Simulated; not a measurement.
input.yaml

```yaml
crystal:
  lattice:
    - [2.7740467412, 0.0, 0.0]
    - [-1.3870233706, 2.4023949491, 0.0]
    - [0.0, 0.0, 4.5300183283]
  atoms:
    - { symbol: Pt, position: [0.3333333333, 0.6666666667, 0.25], spin: 1.0 }
    - { symbol: Pt, position: [0.6666666667, 0.3333333333, 0.75], spin: 1.0 }
hamiltonian:
  xc: pbe
  pseudopotentials:
    kind: paw
    paw:
      Pt: "pseudopotentials/Pt.paw"
basis:
  ecutwfc: 420
  fft_grid_basis: typed
kpoints:
  mp_grid: { grid: [13, 13, 7], shift: [0, 0, 0] }
magnetization:
  spin_polarized: true
scf:
  occupations: { method: fermi_dirac, width: 0.05 }
relax:
  max_steps: 60
  f_tol: 0.01
  cell: {}
```

and its output:

```
Engine: dft, x86_64-unknown-linux-gnu
Pseudopotentials: kind: paw
Pseudopotential: Pt, paw, valence charge 18, recommended cutoff 420 eV (normal) 
Functional definition: PBE
  parameter kappa = 0.804
  parameter beta = 0.06672455060314922
  exchange = pbe_x(kappa = kappa, mu = beta*pi^2/3)
  correlation = pbe_c(beta = beta)
Crystal: 2 atoms, lattice volume = 30.190 Å³
Basis set: ecut = 420 eV, 591 PW (Γ), exchange–correlation on 40×40×64 points (8 copies of the dense FFT grid, shifted against one another)
Bands: 23, of which v1, the nominal top of the filled ones, is band 18 counted from 1 (17 counted from 0)
Symmetry: 24 space group operations
Space group: P63/mmc (ITA 194), of the structure as read, at distance tolerance 3.1e-5 Å
Magnetic group: BNS 194.263 (UNI 1493), of the structure as read, at distance tolerance 3.1e-5 Å
k-points: 84 of 1183
Non-local potential: Pt, projectors of the file, l = 0: 3, l = 1: 2, l = 2: 2, l = 3: 1
PAW form: soft (Blöchl's): semilocal exchange-correlation on the pseudo side does not see the compensation charge
PAW one-centre angular grid: Pt, 590 points (default); XC on 64 Gauss nodes
Initial density: superposition of atomic densities (chi_scale 0.1, normalization cell)
Starting moments: Σ|m| = 2 μB on 2 of 2 sites
Initial wavefunctions: pseudopotential atomic-orbital guess
Functional: x = pbe(κ = 0.804, μ = 0.2195149727645171), c = pbe(β = 0.06672455060314922)
SCF iter   1: F=—  HF=-25045.957228 eV  |F-HF|=—  |Δ(HF+E_count)|=         —  Δρ=4.18e-2 (↑4.18e-2 ↓3.50e-2)  dr2=1.58e0  dr2_m=4.48e-2  M=1.276 μB ∫|m|=1.286 μB  β_m=0.30  ethr=3.10e-3  ⟨swp⟩=4.9  Hψ=14764  notcnv=0
Mixer restart at iter 1: flushing history
spin=Collinear: Kerker preconditioning applied to the charge; magnetization (m = ρ↑ − ρ↓) channel mixes plain (no charge-response kernel on spin).
SCF iter   2: F=—  HF=-25045.863051 eV  |F-HF|=—  |Δ(HF+E_count)|=   9.42e-2  Δρ=3.05e-2 (↑3.05e-2 ↓2.53e-2)  dr2=8.18e-1  dr2_m=2.56e-2  M=1.237 μB ∫|m|=1.254 μB  β_m=0.65  ethr=3.10e-3  ⟨swp⟩=2.0  Hψ=5824  notcnv=0  defer=43
SCF iter   3: F=—  HF=-25045.810145 eV  |F-HF|=—  |Δ(HF+E_count)|=   5.29e-2  Δρ=5.93e-3 (↑5.93e-3 ↓5.82e-3)  dr2=9.41e-3  dr2_m=4.04e-3  M=1.041 μB ∫|m|=1.087 μB  β_m=0.82  ethr=2.27e-3  ⟨swp⟩=2.1  Hψ=6307  notcnv=0  defer=51
SCF iter   4: F=—  HF=-25045.862545 eV  |F-HF|=—  |Δ(HF+E_count)|=         —  Δρ=1.80e-2 (↑1.80e-2 ↓1.70e-2)  dr2=1.22e-3  dr2_m=8.43e-2  M=0.438 μB ∫|m|=0.481 μB  β_m=0.82  ethr=2.61e-5  ⟨swp⟩=2.4  Hψ=7601  notcnv=0  defer=50
Mixer restart at iter 4: flushing history
...
SCF iter   4: F=—  HF=-25045.930581 eV  |F-HF|=—  |Δ(HF+E_count)|=   1.37e-7  Δρ=7.97e-7 (↑7.93e-7 ↓7.97e-7)  dr2=1.03e-10  dr2_m=8.35e-13  M=-0.000 μB ∫|m|=0.000 μB  β_m=0.78  ethr=1.28e-11  ⟨swp⟩=2.2  Hψ=6660  notcnv=0
SCF iter   5: F=—  HF=-25045.930580 eV  |F-HF|=—  |Δ(HF+E_count)|=   1.24e-6  Δρ=1.14e-7 (↑7.00e-8 ↓1.14e-7)  dr2=5.40e-12  dr2_m=3.60e-13  M=-0.000 μB ∫|m|=0.000 μB  β_m=0.89  ethr=1.00e-12  ⟨swp⟩=2.0  Hψ=5582  notcnv=0
SCF iter   6: F=-25045.930580 eV  HF=-25045.930580 eV  |F-HF|=3.64e-12  |Δ(HF+E_count)|=  4.37e-11  Δρ=8.62e-8 (↑7.39e-8 ↓8.62e-8)  dr2=8.05e-12  dr2_m=1.35e-14  M=-0.000 μB ∫|m|=0.000 μB  ethr=1.00e-12  ⟨swp⟩=3.0  Hψ=13807  notcnv=0
the starting moments were not kept: the SCF closed with an absolute magnetisation of 4.9e-7 μB, where they sum to 2 μB in size (2 sites). That is at most 0.1 of that sum. Measured as dr2_m measures the in/out step, that magnetisation stands 6.2e-14 eV from none, at or under the dr2_threshold of 2.0e-11 eV: it is no larger than a step whose dr2_m would equal this threshold.
SCF 7 converged in 6 iterations: F = -25045.930580 eV  dr2 = 8.05e-12
relax step   7: F+E_penalty+E_count = -25045.93057962 eV  Δ(F+E_penalty+E_count) = -5.176e-4 eV  max|allowed force component| = 7.401e-17 eV/Å  Δτ_max = 0.0000 Å  P = +0.004 GPa  Ω = 31.506 Å³  stress off target by 2.27e-2 GPa  SCF on the basis re-selected at this cell (its energy is not comparable with the rows above)  (6 SCF iters)
basis re-selected at this cell: Δ(F+E_penalty+E_count) = -5.176e-4 eV, ΔP = +0.003 GPa vs the last step (what re-selecting the basis moved, of the pressure what is left beyond the Pulay correction that the steps carried, after the strain that the cell walked since its last selection, with what the two solves' SCF thresholds leave and, on support functions, any second-order correction that the steps lacked; it is no measure of the basis error at this ecutwfc). This SCF's stress stands 2.27e-2 GPa from its target on what of the cell is left free (relax.cell.stress_tol is 5.00e-2 GPa) and its largest allowed force component is 7.40e-17 eV/Å (relax.f_tol is 1.00e-2 eV/Å): within both
SCF converged after 6 iterations
Magnetization: -0.0000 μB (18.0000 up, 18.0000 down)
Absolute magnetization: 0.0000 μB (∫|ρ↑−ρ↓|, with the PAW one-centre terms)
Spin contamination: 0.0000 ħ² per cell (⟨S²⟩ above its minimum at these occupations)
Per-site moments (μB) at R_I (Å): [(-2.3293652131775263e-7, 1.1384159215104286), (-2.329365214249391e-7, 1.1384159215104286)]
Free energy (F): -25045.930580 eV
Harris-Foulkes:  -25045.930580 eV  (|F-HF|=3.64e-12)
Internal energy: -25045.902166 eV  (E = F + TS)
E sigma→0 (E₀):  -25045.916373 eV
Entropy (-TS):   -0.028414 eV (-14.207 meV/atom)
Fermi energy:    22.061673 eV
--- Per-component energies (eV) ---
  E_band       = -296.802324
  E_kinetic    = 1274.000020
  E_local      = -3043.330172  (includes V_loc(G=0)·N_el)
  E_nonlocal   = 399.763626
  E_hartree    = 1127.223606
  E_xc         = -523.077362
  E_vxc        = -605.029806  (∫ρ·V_xc dr)
  E_paw        = -18907.850042  (= ΣΔE_a)
  E_vpaw       = -576.653787  (= ΣTr[D̂ρ^β])
  E_aug_tail   = 0.000402  (compensation charges beyond the density's cutoff)
  E_ewald      = -5372.632243
  E_smearing   = -0.028414  (= −TS)
  E_closure    = 0.000000  (closes the sum)
  Σ components = -25045.930580   (vs F -25045.930580, Δ=0.00e0)
--- Forces (eV/Å), atoms counted from 1 ---
  atom   1  Pt     0.00000000     0.00000000     0.00000000
  atom   2  Pt    -0.00000000    -0.00000000     0.00000000
  max |Σ_I F_I| component: 9.25e-18 eV/Å
--- Stress (GPa, compression-positive) ---
       -0.006001      -0.000000       0.000000
        0.000000      -0.006001       0.000000
        0.000000       0.000000       0.022694
  P = ⅓ Tr σ = 0.0036 GPa (0.036 kbar)
--- Relaxed structure (6 steps of the walk, 6 accepted, 1 SCFs on fresh bases) ---
  F+E_penalty+E_count = -25045.93057962 eV   max|allowed force component| = 7.401e-17 eV/Å   (the final SCF, on the basis selected at the relaxed cell)
  cell:  # Å, volume = 31.5064 Å³
    - [2.7597961733586147, -4.4682451138385827e-35, 0.0]
    - [-1.3798980866793074, 2.3900535953956434, 0.0]
    - [0.0, 0.0, 4.776553380560943]
  atoms:
    - { symbol: Pt, position: [0.33333333333333326, 0.6666666666666665, 0.24999999999999997] }
    - { symbol: Pt, position: [0.6666666666666665, 0.33333333333333326, 0.75] }
```

Run time: a run of the PBE relaxation behind this (2 atoms in its input) took 27 s on 2 threads of Arm Neoverse V1, with a peak memory of 0.35 GiB. Command: `dft run input.yaml --threads 2 --pin off --max-ram 6144MiB --backend cpu --events-out ev --progress --plain --runs-dir out`. The host was shared, and the program was a development build.
